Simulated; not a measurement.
## Single run: InF₃

The input file (plane waves):

```yaml
crystal:
  lattice:
    - [4.004642, 0.0, 0.0]
    - [0.0, 4.004642, 0.0]
    - [0.0, 0.0, 4.004642]
  atoms:
    - { symbol: F, position: [0.0, 0.5, 0.5] }
    - { symbol: F, position: [0.5, 0.0, 0.5] }
    - { symbol: F, position: [0.5, 0.5, 0.0] }
    - { symbol: In, position: [0.0, 0.0, 0.0] }
  symmetry: { tolerance: 0.0003 }
kpoints:
  mp_grid: { grid: [5, 5, 5], shift: [0, 0, 0] }
magnetization:
  spin_polarized: false
scf:
  occupations: { method: fermi_dirac }
hamiltonian:
  pseudopotentials: { kind: paw }
  xc: pbe
basis:
  ecutwfc: 420
output:
  forces: true
  stress: true
  eigenvalues: true
  write_density: true
  write_potential: true
  elf: true
  volumetric_format: npy
accuracy: high
```

Launch command:

```bash
dft run input.yaml --threads 1 --pin off --max-ram 2560MiB --backend cpu --events-out ev --progress --plain --runs-dir out
```

Origin of the cell: a known structure type with other elements, at an estimated volume, so it need not be a known compound.

The smearing width isn't typed, so it takes its default of 0.1 eV.

Output (shortened):

```
Pseudopotentials: kind: paw
Pseudopotential: F, paw, valence charge 7, recommended cutoff 420 eV (normal), F.paw
Pseudopotential: In, paw, valence charge 13, recommended cutoff 420 eV (normal), In.paw
Functional definition: PBE
  exchange = pbe_x(kappa = kappa, mu = beta*pi^2/3)
  correlation = pbe_c(beta = beta)
Crystal: 4 atoms, lattice volume = 64.223 Å³
Basis set: ecut = 420 eV, 1237 PW (Γ), exchange–correlation on 64×64×64 points (8 copies of the dense FFT grid, shifted against one another)
Bands: 21, of which v1, the nominal top of the filled ones, is band 17 counted from 1 (16 counted from 0)
Symmetry: 48 space group operations
Space group: Pm-3m (ITA 221), of the structure as read, at distance tolerance 1.2e-3 Å
k-points: 10 of 125
[… 4 lines left out …]
Initial density: superposition of atomic densities (neutral atoms: chi_scale 0, normalization atom), corrected by the library's trained network
Functional: x = pbe(κ = 0.804, μ = 0.219515), c = pbe(β = 0.066725)
SCF iter   1: F=—  HF=-8019.600999 eV  Δρ=2.82e-3  dr2=3.97e-3
SCF iter   2: F=—  HF=-8019.598794 eV  Δρ=1.78e-3  dr2=9.16e-4
SCF iter   3: F=—  HF=-8019.598725 eV  Δρ=6.83e-4  dr2=1.78e-4
SCF iter   4: F=—  HF=-8019.598708 eV  Δρ=2.66e-4  dr2=2.41e-5
SCF iter   5: F=—  HF=-8019.598703 eV  Δρ=4.49e-5  dr2=6.54e-7
SCF iter   6: F=-8019.598703 eV  HF=-8019.598703 eV  Δρ=7.42e-6  dr2=1.51e-8
SCF iter   7: F=—  HF=-8019.598703 eV  Δρ=7.70e-7  dr2=1.96e-10
SCF iter   8: F=-8019.598703 eV  HF=-8019.598703 eV  Δρ=1.24e-7  dr2=4.34e-12
SCF 1 converged in 8 iterations: F = -8019.598703 eV  dr2 = 4.34e-12
SCF converged after 8 iterations
Free energy (F): -8019.598703 eV
Harris-Foulkes:  -8019.598703 eV  (|F-HF|=5.46e-12)
Internal energy: -8019.516133 eV  (E = F + TS)
E sigma→0 (E₀):  -8019.557418 eV
Entropy (-TS):   -0.082569 eV (-20.642 meV/atom)
Fermi energy:    2.314944 eV
--- Per-component energies (eV) ---
  E_band       = -206.965366
  E_kinetic    = 844.942415
  E_local      = -2774.607819  (includes V_loc(G=0)·N_el)
  E_nonlocal   = 589.745771
  E_hartree    = 1016.179507
  E_xc         = -446.252117
  E_vxc        = -394.963065  (∫ρ·V_xc dr)
  E_paw        = -4757.855652  (= ΣΔE_a)
  E_vpaw       = -504.447799  (= ΣTr[D̂ρ^β])
  E_aug_tail   = 0.006118  (compensation charges beyond the density's cutoff)
  E_ewald      = -2491.674357
  E_smearing   = -0.082569  (= −TS)
  Σ components = -8019.598703   (vs F -8019.598703, Δ=0.00e0)
--- Forces (eV/Å), atoms counted from 1 ---
  atom   1  F      0.000000    -0.000000    -0.000000
  atom   2  F     -0.000000    -0.000000     0.000000
  atom   3  F      0.000000    -0.000000     0.000000
  atom   4  In    -0.000000     0.000000     0.000000
  max |Σ_I F_I| component: 0.0 eV/Å
--- Stress (GPa, compression-positive) ---
      -17.929259       0.000000       0.000000
       -0.000000     -17.929259       0.000000
        0.000000       0.000000     -17.929259
  P = ⅓ Tr σ = -17.9293 GPa (-179.293 kbar)
```

Caveats: no spin, though holes on the anions or broken bonds may carry moments; the k mesh is coarse if the cell is a metal.

The run took 1.6 s of wall time on 1 CPU thread(s) of a shared host, from the program's own first density.
